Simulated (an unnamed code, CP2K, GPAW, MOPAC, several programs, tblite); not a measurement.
## Many methods on one cell: YP (zincblende)

Zincblende YP, relaxed with r2SCAN in the unnamed code, was computed with several methods. The symmetry is F-43m (No. 216, cubic); conventional cell a = 6.290 Å, 31.10 Å³ an atom. Y has 4 P at 2.72 Å; P has 4 Y at 2.72 Å. These are computed values for a spin-unpolarised cell that may be hypothetical; none is a measurement.

```
Y P
1.0
     0.00000    3.14490    3.14490
     3.14490    0.00000    3.14490
     3.14490    3.14490    0.00000
Y P
1 1
Cartesian
  0.0000 0.0000 0.0000
  1.5724 1.5724 1.5724
```

Gaps and times are for a single point on this cell; volume and bulk modulus come from each method's own relaxation or energy curve at fixed shape. Times are rough, from shared hosts (Arm Neoverse V2), and each method has its own mesh and cell size. A dagger marks a closed or tiny gap in a crystal that DFT finds insulating: a failure of the method or a wrong SCF state. PM7 (MOPAC): levels, charges or heat of formation failed a check of plausibility, so no values are given. PM6 (MOPAC), PM7 (MOPAC), GFN1-xTB (tblite), GFN2-xTB (tblite) treat a cluster of cells at its zone centre, which samples few k points: where these miss a band edge, the gap comes out too large for that reason alone. Gaps from k meshes are read at a limited set of points (mesh, symmetry points, PBE's band edges), so each method's own least gap may be somewhat smaller. xTB and the PM methods were fitted mostly to molecules, and can miss a solid's gap by electronvolts. Minimal bases can be far off for gaps. GLLB-SC's gap includes the derivative discontinuity. d marks a direct gap, i an indirect one (no mark: not told apart), a dash a value that wasn't computed or didn't pass its checks.

```tsv
method	kind	gap (eV)	own volume (Å³/atom)	bulk modulus (GPa)	atoms computed	processor time
light PBE (260 eV and a coarse mesh)	light plane-wave	1.65 d	–	–	2	0.63 s
PBE	semilocal	1.64 d	31.10	56	2	2.5 s
GFN1-xTB (tblite)	tight binding	0.00†	–	–	64	–
r2SCAN	semilocal	1.94 d	31.10	59	2	6.6 s
GLLB-SC (GPAW)	model potential	3.35	–	–	2	–
GFN2-xTB (tblite)	tight binding	0.14†	–	–	64	–
PBE/SZV (CP2K)	small basis	1.82 i	29.77	69	2	–
PBE/single zeta (GPAW)	small basis	1.86 i	–	–	2	–
PM7 (MOPAC)	semi-empirical	–	–	–	64	–
PBE/DZVP (CP2K)	small basis	1.66 d	31.01	57	2	–
PM6 (MOPAC)	semi-empirical	5.48	–	–	64	–
```

Against r2SCAN (1.94 eV) and with closed or daggered gaps left aside, the nearest gap at the points sampled is that of PBE/single zeta (GPAW) (-0.08 eV) and the farthest that of PM6 (MOPAC) (+3.54 eV). r2SCAN is only a yardstick of convenience: semilocal gaps usually lie below measured ones, which GLLB-SC and hybrids aim to mend.

Volumes against r2SCAN's: PBE 0.0 %, PBE/SZV (CP2K) -4.3 %, PBE/DZVP (CP2K) -0.3 %.
